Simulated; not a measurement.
## Piezoelectric response of LuN in the F-43m structure (computed with an electronic-structure code)

Space group F-43m (No. 216), 2 atoms in the cell of the first input below: a = 3.630 Å, b = 3.630 Å, c = 3.630 Å, α = 60.00°, β = 60.00°, γ = 60.00°.

The structure was started from a prototype and need not be a known phase, relaxed without spin–orbit coupling to zero pressure (pressure 0.0 GPa with this functional, without spin–orbit coupling). Functional: PBE.

Input:

```yaml
crystal:
  lattice:
    - [0.0, 2.5670744549, 2.5670744549]
    - [2.5670744549, 0.0, 2.5670744549]
    - [2.5670744549, 2.5670744549, 0.0]
  atoms:
    - { symbol: Lu, position: [0.0, 0.0, 0.0] }
    - { symbol: "N", position: [0.25, 0.25, 0.25] }
basis:
  ecutwfc: 420
  ecutrho_ratio: 4
kpoints:
  mp_grid: { grid: [12, 12, 12] }
hamiltonian:
  xc: pbe
scf:
  occupations: { method: fixed }
output:
  forces: true
  stress: true
  eigenvalues: true
  polarization: {}
elastic:
  mode: relaxed_ion
  stencil: two_point
```

```bash
dft run input.yaml --threads 4 --pin off --max-ram 9216MiB --backend cpu --events-out ev --progress --plain --runs-dir out
```

Time: 77 s on 4 threads of Arm Neoverse V1, on a shared host, peak memory 0.8 GiB.

Elastic constants with relaxed ions (GPa, engineering shears):

```
       xx     yy     zz    yz    xz    xy
xx  151.5  108.1  108.1   0.0   0.0   0.0
yy  108.1  151.5  108.1   0.0   0.0   0.0
zz  108.1  108.1  151.5   0.0   0.0   0.0
yz    0.0    0.0    0.0  60.9   0.0   0.0
xz    0.0    0.0    0.0   0.0  60.9   0.0
xy    0.0    0.0    0.0   0.0   0.0  60.9
```

Proper piezoelectric stress tensor e (C/m²):

|  | xx | yy | zz | yz | xz | xy |
| --- | --- | --- | --- | --- | --- | --- |
| x | 0.000 | 0.000 | 0.000 | 0.082 | 0.000 | 0.000 |
| y | 0.000 | 0.000 | 0.000 | 0.000 | 0.082 | 0.000 |
| z | 0.000 | 0.000 | 0.000 | 0.000 | 0.000 | 0.082 |

Signs follow the polarity of the cell as typed: the inverted crystal has all signs reversed.

**Question.** Which piezoelectric strain constant d is largest in size (symmetry may tie others with it)?

**Answer.** d = e C⁻¹ gives d(x; yz) = 1.3 pC/N, tied by symmetry with others.

|  | xx | yy | zz | yz | xz | xy |
| --- | --- | --- | --- | --- | --- | --- |
| x | 0.0 | 0.0 | 0.0 | 1.3 | 0.0 | 0.0 |
| y | 0.0 | 0.0 | 0.0 | 0.0 | 1.3 | 0.0 |
| z | 0.0 | 0.0 | 0.0 | 0.0 | 0.0 | 1.3 |

Caveats: no phonons were computed, so distortions that enlarge the cell are untested, and the real phase may be another, perhaps a centrosymmetric one without piezoelectricity; no spin-orbit coupling, which matters for these elements.

The piezoelectric response is weak, and its form is fixed by the zinc-blende symmetry: only a shear strain polarises the crystal, through one independent constant, while uniform compression produces no polarisation. Such a shear displaces the Lu and N sublattices relative to each other. In zinc-blende crystals this ionic contribution usually opposes the clamped-ion electronic one, so the small e of 0.082 C/m² probably reflects partial cancellation rather than weakly charged ions, though the total alone cannot prove it.

Elastic compliance does little to raise d, because the piezoelectrically active shear has a modulus of 60.9 GPa. The softer distortion is the tetragonal one, as the closeness of 151.5 and 108.1 GPa shows, but by symmetry it doesn't couple to the polarisation. The elastic constants satisfy the cubic stability conditions, so the lattice resists small homogeneous strains. That makes it at most a candidate metastable polymorph: LuN normally crystallises in the rock-salt structure, and the 1.3 pC/N shouldn't be assigned to the ordinary bulk material.
